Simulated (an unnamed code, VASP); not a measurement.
**Sb in two plane-wave programs**

One calculation is typed for both programs; each brings its own data sets. How far apart do they land? The cell is taken from a series of runs on this material, whose earlier steps may have relaxed, scaled, displaced or heated it; both programs get it as it stands.

Calculated with the unnamed code; plane waves, with VASP 6.6.1 beside it; PBE.

**1. Starting point**

The cell holds 2 atoms: 2 Sb. Its edges and angles: a = 4.081 Å, b = 4.081 Å, c = 26.500 Å, α = 90.0°, β = 90.0°, γ = 120.0°. Vacuum lies along c.

As a file:

```xyz
2
Lattice="4.0806 0.0000 0.0000 -2.0403 3.5339 0.0000 0.0000 0.0000 26.5000" Properties=species:S:1:pos:R:3
Sb    0.0000    2.3560   14.0713
Sb    2.0403    1.1780   12.4287
```

**2. VASP: single point, PBE, pair 1**

A single point takes one fixed geometry, so differences don't come from the geometry; what else differs is listed under the comparison.

Lines of VASP's logs that name or quote its potential files are left out.

File INCAR:

```
SYSTEM = Sb
PREC = Accurate
ENCUT = 400
EDIFF = 1E-06
NELM = 120
ISMEAR = -1
SIGMA = 0.02
LREAL = .FALSE.
ALGO = Normal
GGA = PE
NBANDS = 11
LORBIT = 11
LWAVE = .FALSE.
LCHARG = .FALSE.
ISIF = 2
LDIPOL = .TRUE.
IDIPOL = 3
DIPOL = 0.5 0.5 0.5
LVHAR = .TRUE.
LASPH = .TRUE.
GGA_COMPAT = .FALSE.
EFERMI = MIDGAP
NELMDL = -8
KPAR = 2
```

File POSCAR:

```
Sb
1.0
    4.0806411415      0.0000000000      0.0000000000
   -2.0403205707      3.5339388922      0.0000000000
    0.0000000000      0.0000000000     26.5000000000
Sb
2
Direct
    0.3333333333      0.6666666667      0.5309915314
    0.6666666666      0.3333333334      0.4690084686
```

File KPOINTS:

```
Automatic mesh
0
Gamma
6 6 1
0 0 0
```

Potentials, in the order of the species: Sb (PBE family, release 64).

Command:

```
$ mpirun -np 2 vasp_std
```

Numbers of over 12 decimals in the logs are rounded to 6 here.

Log:

```text
[banner, memory and clock lines left out]
running    2 mpi-ranks, on    1 nodes
 distrk:  each k-point on    1 cores,    2 groups
 distr:  one band on    1 cores,    1 groups

 POSCAR found type information on POSCAR Sb
 POSCAR found :  1 types and       2 ions
 LDA part: xc-table for (Slater+PW92), standard interpolation
 POSCAR, INCAR and KPOINTS ok, starting setup
 FFT: planning ... GRIDC
 FFT: planning ... GRID_SOFT
 FFT: planning ... GRID
 WAVECAR not read
 entering main loop
       N       E                     dE             d eps       ncg     rms          rms(c)
DAV:   1     0.512026626828E+02    0.51203E+02   -0.21561E+03   154   0.450E+02
DAV:   2    -0.397339760375E+01   -0.55176E+02   -0.50884E+02   242   0.805E+01
DAV:   3    -0.803745267988E+01   -0.40641E+01   -0.40549E+01   203   0.300E+01
DAV:   4    -0.812632382379E+01   -0.88871E-01   -0.88803E-01   200   0.559E+00
DAV:   5    -0.812957142146E+01   -0.32476E-02   -0.32476E-02   221   0.115E+00
DAV:   6    -0.812960234183E+01   -0.30920E-04   -0.30920E-04   203   0.996E-02
DAV:   7    -0.812960378289E+01   -0.14411E-05   -0.14411E-05   212   0.193E-02
DAV:   8    -0.812960383112E+01   -0.48226E-07   -0.48217E-07   160   0.244E-03    0.302E+00
DAV:   9    -0.810113498074E+01    0.28469E-01   -0.14423E-02   175   0.606E-01    0.187E+00
DAV:  10    -0.808208095184E+01    0.19054E-01   -0.38463E-02   175   0.987E-01    0.103E-01
DAV:  11    -0.808202062107E+01    0.60331E-04   -0.18150E-03   189   0.230E-01    0.403E-02
DAV:  12    -0.808182136496E+01    0.19926E-03   -0.26396E-04   207   0.836E-02    0.205E-02
DAV:  13    -0.808178900463E+01    0.32360E-04   -0.64838E-05   183   0.336E-02    0.128E-02
DAV:  14    -0.808181355152E+01   -0.24547E-04   -0.40813E-05   166   0.224E-02    0.695E-03
DAV:  15    -0.808192458094E+01   -0.11103E-03   -0.27027E-05   188   0.194E-02    0.287E-03
DAV:  16    -0.808199351566E+01   -0.68935E-04   -0.47906E-06   191   0.812E-03    0.149E-03
DAV:  17    -0.808202484559E+01   -0.31330E-04   -0.14479E-06   207   0.429E-03    0.935E-04
DAV:  18    -0.808204978877E+01   -0.24943E-04   -0.18082E-06   190   0.343E-03    0.501E-04
DAV:  19    -0.808205893862E+01   -0.91498E-05   -0.19202E-07   199   0.121E-03    0.448E-04
DAV:  20    -0.808206433956E+01   -0.54009E-05   -0.17141E-07   160   0.950E-04    0.218E-04
DAV:  21    -0.808206587827E+01   -0.15387E-05   -0.40147E-08   167   0.464E-04    0.725E-05
DAV:  22    -0.808206638555E+01   -0.50728E-06   -0.10717E-08   153   0.219E-04
   1 F= -.80820664E+01 E0= -.80820664E+01  d E =-.132498E-13
```

Parts of OUTCAR (step 2):

```text
ion  position               nearest neighbor table
   1  0.333  0.667  0.531-   2 2.87   2 2.87   2 2.87
   2  0.667  0.333  0.469-   1 2.87   1 2.87   1 2.87

  LATTYP: Found a hexagonal cell.
 ALAT       =     4.0806411415
 C/A-ratio  =     6.4940775435

 Subroutine GETGRP returns: Found 12 space group operations
 (whereof 12 operations were pure point group operations)

The static configuration has the point symmetry D_3d.

 Found      7 irreducible k-points:

   k-points           NKPTS =      7   k-points in BZ     NKDIM =      7   number of bands    NBANDS=     11

   dimension x,y,z NGX =    28 NGY =   28 NGZ =  180
   dimension x,y,z NGXF=    56 NGYF=   56 NGZF=  360

   ENCUT  =  400.0 eV  29.40 Ry    5.42 a.u.   6.65  6.65 43.21*2*pi/ulx,y,z

   NELECT =      10.0000    total number of electrons

 k-points in reciprocal lattice and weights: Automatic mesh
   0.00000000  0.00000000  0.00000000       0.028
   0.16666667 -0.00000000  0.00000000       0.167
   0.33333333  0.00000000  0.00000000       0.167
   0.50000000  0.00000000  0.00000000       0.083
   0.16666667  0.16666667  0.00000000       0.167
   0.33333333  0.16666667  0.00000000       0.333
   0.33333333  0.33333333  0.00000000       0.056

 dipolmoment           0.000000      0.000000      0.000000 electrons x Angstroem

 average (electrostatic) potential at core
       1 -95.2749       2 -95.2749

 E-fermi :  -2.3551

 k-point     1 :       0.0000    0.0000    0.0000
  band No.  band energies     occupation
      1     -14.4073      2.00000
      2      -9.3339      2.00000
      3      -3.6653      2.00000
      4      -2.9689      2.00000
      5      -2.9689      2.00000
      6      -1.3489      0.00000
      7      -0.1601      0.00000
      8      -0.1601      0.00000
      9       1.2552      0.00000
     10       1.5240      0.00000
    ...

 k-point     2 :       0.1667   -0.0000    0.0000
  band No.  band energies     occupation
      1     -14.1069      2.00000
      2      -9.3410      2.00000
      3      -4.8233      2.00000
      4      -3.5553      2.00000
      5      -3.5359      2.00000
      6      -1.1991      0.00000
      7       0.3347      0.00000
      8       0.3585      0.00000
      9       1.6094      0.00000
     10       1.8604      0.00000
    ...

 k-point     3 :       0.3333    0.0000    0.0000
  band No.  band energies     occupation
      1     -13.2594      2.00000
      2      -9.8976      2.00000
      3      -6.0884      2.00000
      4      -4.2844      2.00000
      5      -3.8514      2.00000
      6      -1.7414      0.00000
      7       0.0696      0.00000
      8       0.6209      0.00000
      9       2.3504      0.00000
     10       2.4686      0.00000
    ...

  Total        0.5217377      0.5217377      0.2019450      0.0000000      0.0000000      0.0000000
  in kB        2.1874066      2.1874066      0.8466626      0.0000000      0.0000000      0.0000000
  external PRESSURE =       1.7404919 kB  Pullay stress =       0.0000000 kB

  energy-cutoff  :      400.00
  volume of cell :      382.15
      direct lattice vectors                 reciprocal lattice vectors
     4.080641142  0.000000000  0.000000000     0.245059530  0.141485186  0.000000000
    -2.040320571  3.533938892  0.000000000     0.000000000  0.282970371  0.000000000
     0.000000000  0.000000000 26.500000000     0.000000000  0.000000000  0.037735849

 POSITION                                       TOTAL-FORCE (eV/Angst)
 -----------------------------------------------------------------------------------
     -0.00000      2.35596     14.07128         0.000000     -0.000000      0.125492
      2.04032      1.17798     12.42872        -0.000000      0.000000     -0.125492
 -----------------------------------------------------------------------------------
    total drift:                                0.000000     -0.000000     -0.000000

  FREE ENERGIE OF THE ION-ELECTRON SYSTEM (eV)
  ---------------------------------------------------
  free  energy   TOTEN  =        -8.0820663855 eV

  energy  without entropy=       -8.0820663855  energy(sigma->0) =       -8.08206639

 vacuum level on the upper side and lower side of the slab         1.803         1.803

 total charge
# of ion       s       p       d       tot
------------------------------------------
    1        1.210   1.172   0.027   2.409
    2        1.210   1.172   0.027   2.409
--------------------------------------------------
tot          2.419   2.345   0.055   4.819

[... 3 further parts left out ...]
```

**3. The unnamed code: single point, PBE, pair 1**

The unnamed code runs on its PAW soft_1 files.

The same cell, functional, mesh and smearing now go to the unnamed code, which takes its cutoff from its data sets.

File input.yaml:

```yaml
crystal:
  lattice:
    - [4.0806411415, 0.0, 0.0]
    - [-2.0403205707, 3.5339388922, 0.0]
    - [0.0, 0.0, 26.5]
  atoms:
    - { symbol: Sb, position: [0.3333333333, 0.6666666667, 0.5309915314] }
    - { symbol: Sb, position: [0.6666666667, 0.3333333333, 0.4690084686] }
  periodic: [true, true, false]
kpoints:
  mp_grid: { grid: [6, 6, 1] }
  band_path:
    path:
      - [0, 0, 0]
      - [0.5, 0, 0]
      - [0.3333333333333, 0.3333333333333, 0]
      - [0, 0, 0]
    npoints: 10
hamiltonian:
  xc: pbe
  pseudopotentials: { kind: paw, paw: { folder: soft_1 } }
scf:
  occupations: { method: fermi_dirac, width: 0.02 }
  n_extra_bands: 4
output:
  eigenvalues: true
  write_density: true
  write_potential: true
  elf: true
  volumetric_format: npy
```

Command:

```
$ dft run input.yaml --threads 4 --pin off --max-ram 17510MiB --backend cpu --events-out ev --progress --plain --runs-dir out
```

Log:

```text
scf.n_extra_bands = 4 over 15 filled bands (N_el = 30.0): the run solves 19 bands
Engine: dft, aarch64-unknown-linux-gnu
Pseudopotentials: kind: paw
Pseudopotential: Sb, paw, valence charge 15, recommended cutoff 420 eV (normal), soft_1/Sb.paw
Functional definition: PBE
  parameter kappa = 0.804
  parameter beta = 0.066725
  exchange = pbe_x(kappa = kappa, mu = beta*pi^2/3)
  correlation = pbe_c(beta = beta)
Crystal: 2 atoms, lattice volume = 382.150 Å³
Basis set: ecut = 420 eV, 7421 PW (Γ)
Bands: 19, of which v1, the nominal top of the filled ones, is band 15 counted from 1 (14 counted from 0)
Symmetry: 12 space group operations
Space group: P-3m1 (ITA 164), of the structure as read, at distance tolerance 7.3e-5 Å
k-points: 7 of 36
Non-local potential: Sb, projectors of the file, l = 0: 2, l = 1: 2, l = 2: 2, l = 3: 1
PAW form: soft (Blöchl's): semilocal exchange-correlation on the pseudo side does not see the compensation charge
PAW one-centre angular grid: Sb, 590 points (default); XC on 64 Gauss nodes
Initial density: superposition of atomic densities (neutral atoms: chi_scale 0, normalization atom)
Initial wavefunctions: pseudopotential atomic-orbital guess
Functional: x = pbe(κ = 0.804, μ = 0.219515), c = pbe(β = 0.066725)
iter 1 solved again at ethr=8.28e-4 eV; its pass at ethr=3.10e-3 eV (dr2=2.48e-1 eV) is discarded
SCF iter   1: F=—  HF=-12969.002674 eV  |F-HF|=—  |Δ(HF+E_count)|=         —  Δρ=7.84e-3  dr2=2.49e-1  ethr=8.28e-4  ⟨swp⟩=1.9  Hψ=1233  notcnv=0
preconditioner: auto → Resta (q_TF=auto, 1.785 Å⁻¹)  ε∞=1.6  [insulator: Δε(μ)=1.318 eV  Ē_g=8.036 eV  σ=0.020 eV  W_gap=1.00  n_scr=20 (ndim 8)  ℏωp=6.0 eV  f_vac=0.763  D(μ)=0.00/eV (n_scr^D=0)  ε∞_Penn≈1.6  vacuum switching on, ρ_ref=4.7e-3 e/Å³]
SCF iter   2: F=—  HF=-12968.973093 eV  |F-HF|=—  |Δ(HF+E_count)|=   2.96e-2  Δρ=4.10e-3  dr2=5.75e-2  ethr=8.28e-4  ⟨swp⟩=3.1  Hψ=204  notcnv=0
SCF iter   3: F=—  HF=-12968.969993 eV  |F-HF|=—  |Δ(HF+E_count)|=   3.10e-3  Δρ=6.09e-4  dr2=1.14e-3  ethr=1.92e-4  ⟨swp⟩=5.0  Hψ=313  notcnv=0
SCF iter   4: F=—  HF=-12968.969789 eV  |F-HF|=—  |Δ(HF+E_count)|=   2.04e-4  Δρ=1.49e-4  dr2=6.10e-5  ethr=3.80e-6  ⟨swp⟩=3.7  Hψ=331  notcnv=0
SCF iter   5: F=—  HF=-12968.969839 eV  |F-HF|=—  |Δ(HF+E_count)|=   4.93e-5  Δρ=2.36e-5  dr2=1.83e-6  ethr=2.03e-7  ⟨swp⟩=3.7  Hψ=270  notcnv=0
SCF iter   6: F=-12968.969841 eV  HF=-12968.969841 eV  |F-HF|=3.84e-8  |Δ(HF+E_count)|=   2.59e-6  Δρ=5.18e-6  dr2=9.64e-8  ethr=3.33e-10  ⟨swp⟩=10.4  Hψ=631  notcnv=0
SCF 1 converged in 6 iterations: F = -12968.969841 eV  dr2 = 9.64e-8
  greatest PAW one-centre occupation: 0.995 electrons in one spin orbital (limit 2), on the Sb atom at site 1 (counted from 0), in its partial waves of l = 2
NSCF: frozen V_eff on 31 k-points
WARN: The output density's exchange-correlation potential varies sharply where the density is thin. Do not read a vacuum level from v_tot or v_xc, or from such a field of the output density. On a cell that repeats whose density bears no net charge and no dipole along the vacuum's axis use v_es (v_loc + v_h of the components); under efield.dipole_correction with no amplitude use v_es + v_field, which holds any externa [...]
SCF converged after 6 iterations
Free energy (F): -12968.969841 eV
Harris-Foulkes:  -12968.969841 eV  (|F-HF|=3.84e-8)
Internal energy: -12968.969841 eV  (E = F + TS)
E sigma→0 (E₀):  -12968.969841 eV
Fermi energy:    -4.132638 eV
--- Per-component energies (eV) ---
  E_band       = -757.297609
  E_kinetic    = 324.328111
  E_local      = -34461.574344  (includes V_loc(G=0)·N_el)
  E_nonlocal   = 779.507853
  E_hartree    = 16747.283056
  E_xc         = -196.572183
  E_vxc        = -179.867042  (∫ρ·V_xc dr)
  E_paw        = -9087.316803  (= ΣΔE_a)
  E_vpaw       = -714.252958  (= ΣTr[D̂ρ^β])
  E_aug_tail   = 0.000275  (compensation charges beyond the density's cutoff)
  E_ewald      = 12925.374194
  E_smearing   = -0.000000  (= −TS)
  E_closure    = -0.000000  (closes the sum)
  Σ components = -12968.969841   (vs F -12968.969841, Δ=0.00e0)
--- Band table (eV; the first three rows and the last of 7) ---
  k-point 0: bands = [... 11 lower, -11.1536, -5.4732, -4.7320, -4.7320, -3.0820, -1.9376, -1.9376, -0.5346]
  k-point 1: bands = [... 11 lower, -11.1555, -6.5780, -5.3661, -5.2977, -2.9687, -1.4510 (-1.4510°), -1.4094, -0.1769]
  k-point 2: bands = [... 11 lower, -11.6841, -7.8666, -6.0448, -5.6632, -3.5113, -1.7025, -1.1745, 0.5636]
  k-point 6: bands = [... 11 lower, -13.2805, -8.3657, -6.6341, -6.6341, -3.3411, -1.1914, -1.1914, 1.8372]
  ° read free of the cell's end (the report's vacuum.weakly_bound_levels)
```

Elapsed: 2.2 s, on 4 threads of Arm Neoverse V1, shared host; peak memory 0.54 GiB.

**4. Differences**

Known differences besides the potentials themselves: the unnamed code cuts the interaction across the vacuum, VASP repeats the sheet with a dipole correction (LDIPOL); the data sets hold 30 valence electrons in the unnamed code (on its PAW soft_1 files) and 10 in VASP; the cutoff is 420 eV in the unnamed code and 400 eV in VASP. Total energies have different zeros and are not compared.

Compared:

```csv
quantity,unnamed code,VASP,difference
gap on the k mesh (eV),1.221,1.228,-0.007
```

A gap on the mesh is an upper bound, since the band edges may lie between its points. Where the cell holds vacuum, a pressure given here is an average over it and none of the material.

**5. The unnamed code: single point, PBE, pair 2**

With cell and atoms fixed, the geometry can't cause a difference; cores, projectors, grids and the points listed under the comparison can. This pair takes another cell of the material, with 4 atoms against 2 for the pair before.

The cell is taken from a series of runs on this material, whose earlier steps may have relaxed, scaled, displaced or heated it; both programs get it as it stands.

File input.yaml:

```yaml
crystal:
  lattice:
    - [4.078463948, 0.0, 0.0]
    - [-2.039231974, 3.5320533874, 0.0]
    - [0.0, 0.0, 37.8]
  atoms:
    - { symbol: Sb, position: [0.3333333333, 0.6666666667, 0.4468740392] }
    - { symbol: Sb, position: [0.6666666667, 0.3333333333, 0.4033444523] }
    - { symbol: Sb, position: [0.6666666667, 0.3333333333, 0.5966555477] }
    - { symbol: Sb, position: [0.3333333333, 0.6666666667, 0.5531259608] }
  periodic: [true, true, false]
kpoints:
  mp_grid: { grid: [9, 9, 1] }
hamiltonian:
  xc: pbe
  pseudopotentials: { kind: paw, paw: { folder: soft_1 } }
scf:
  occupations: { method: fixed }
  n_extra_bands: 5
output:
  eigenvalues: true
  band_densities: [{ e_range: [-0.08, 0] }, { e_range: [0.87, 1.0] }]
  volumetric_format: npy
```

Log:

```text
[...]
Crystal: 4 atoms, lattice volume = 544.522 Å³
Basis set: ecut = 420 eV, 10591 PW (Γ)
Bands: 35, of which v1, the nominal top of the filled ones, is band 30 counted from 1 (29 counted from 0)
Symmetry: 12 space group operations
[...]
k-points: 12 of 81 (time reversal used)
[...]
k-point 2: bands = [... 26 lower, -5.8365, -5.6280, -5.5744, -4.9115, -3.4871, -3.1100, -1.4335, -1.4308, ... 1 higher]
  k-point 11: bands = [... 26 lower, -7.0888, -6.7452, -6.6029, -6.3126, -3.6334, -3.1678, -1.6746, -1.6640, ... 1 higher]
--- Band densities, each state counted as filled ---
  window                                       electrons  max residual (eV)  cut levels
  e_range: [-0.08, 0]                           0.098765             3.6e-5           0
  e_range: [0.87, 1]                            0.148148             2.5e-6           0
[key lines of the parts left out:]
SCF converged after 8 iterations
Free energy (F): -25937.947132 eV
Fermi energy:    -4.727211 eV
```

It took 6.3 s on 4 threads of Arm Neoverse V1, shared host; peak memory 0.8 GiB.

**6. VASP: single point, PBE, pair 2**

The same cell, functional and mesh now go to VASP, with its own data sets.

Edit INCAR of step 2 so:

```diff
@@ -5,4 +5,4 @@
 NELM = 120
-ISMEAR = -1
-SIGMA = 0.02
+ISMEAR = 0
+SIGMA = 0.01
 LREAL = .FALSE.
@@ -10,3 +10,3 @@
 GGA = PE
-NBANDS = 11
+NBANDS = 16
 LORBIT = 11
```

File POSCAR:

```
Sb
1.0
    4.0784639480      0.0000000000      0.0000000000
   -2.0392319740      3.5320533874      0.0000000000
    0.0000000000      0.0000000000     37.8000000000
Sb
4
Direct
    0.3333333333      0.6666666667      0.4468740392
    0.6666666666      0.3333333334      0.4033444523
    0.6666666666      0.3333333334      0.5966555477
    0.3333333333      0.6666666667      0.5531259608
```

File KPOINTS:

```
Automatic mesh
0
Gamma
9 9 1
0 0 0
```

Command:

```
$ mpirun -np 2 vasp_std
```

Log:

```text
[banner, memory and clock lines left out]
running    2 mpi-ranks, on    1 nodes
[...]
LDA part: xc-table for (Slater+PW92), standard interpolation
 POSCAR, INCAR and KPOINTS ok, starting setup
[...]
entering main loop
       N       E                     dE             d eps       ncg     rms          rms(c)
DAV:   1     0.112747601367E+03    0.11275E+03   -0.47919E+03   384   0.665E+02
DAV:   2    -0.460590101950E+01   -0.11735E+03   -0.11140E+03   584   0.123E+02
DAV:   3    -0.159818503614E+02   -0.11376E+02   -0.11342E+02   552   0.470E+01
DAV:   4    -0.162496597178E+02   -0.26781E+00   -0.26759E+00   512   0.902E+00
[...]
DAV:  20    -0.161730978583E+02   -0.48356E-05   -0.10098E-07   360   0.863E-04    0.189E-04
DAV:  21    -0.161731014888E+02   -0.36306E-05   -0.13998E-07   344   0.889E-04    0.774E-05
DAV:  22    -0.161731022152E+02   -0.72639E-06   -0.10040E-08   264   0.325E-04
   1 F= -.16173102E+02 E0= -.16173102E+02  d E =0.000000E+00
```

From OUTCAR (step 6):

```text
  Total        1.1242260      1.1242260      1.0397146     -0.0000000      0.0000000     -0.0000000
  in kB        3.3078708      3.3078708      3.0592081     -0.0000000      0.0000000     -0.0000000
  external PRESSURE =       3.2249832 kB  Pullay stress =       0.0000000 kB

 POSITION                                       TOTAL-FORCE (eV/Angst)
 -----------------------------------------------------------------------------------
     -0.00000      2.35470     16.89184         0.000000      0.000000      0.046898
      2.03923      1.17735     15.24642        -0.000000      0.000000     -0.169323
      2.03923      1.17735     22.55358        -0.000000     -0.000000      0.169323
     -0.00000      2.35470     20.90816         0.000000      0.000000     -0.046898
 -----------------------------------------------------------------------------------
    total drift:                                0.000000     -0.000000     -0.000000

  FREE ENERGIE OF THE ION-ELECTRON SYSTEM (eV)
  ---------------------------------------------------
  free  energy   TOTEN  =       -16.1731022152 eV

  energy  without entropy=      -16.1731022152  energy(sigma->0) =      -16.17310222

[... 3 further parts left out ...]
[key lines of the parts left out:]
E-fermi :  -1.7634
```

**7. Side by side**

What differs besides the data sets and the points named for the pairs above, as far as they apply: fixed occupations in the unnamed code, narrow Gaussian smearing in VASP; the data sets hold 60 valence electrons in the unnamed code (on its PAW soft_1 files) and 20 in VASP. Total energies have different zeros and are not compared.

The two programs side by side:

```
              quantity  unnamed  VASP  difference
gap on the k mesh (eV)   0.917  0.927      -0.010
```

A gap on the mesh is an upper bound, since the band edges may lie between its points. Where the cell holds vacuum, a pressure given here is an average over it and none of the material.

[end of part 1 of 2]

[Lines on the potential files, build, host, timing and source positions are cut from VASP's logs without a mark.]

[Logs are printed without paths, hosts, clocks, repeated set-up lines and the standing remarks that a program may print on its own settings, such as how far it seeks lower states.]

[Hosts, paths, dates, database ids (printed as entryN), source tags and the programs' standing remarks are cut or masked in the printed files.]

[VASP runs that did not converge can be left out without a line of their own.]
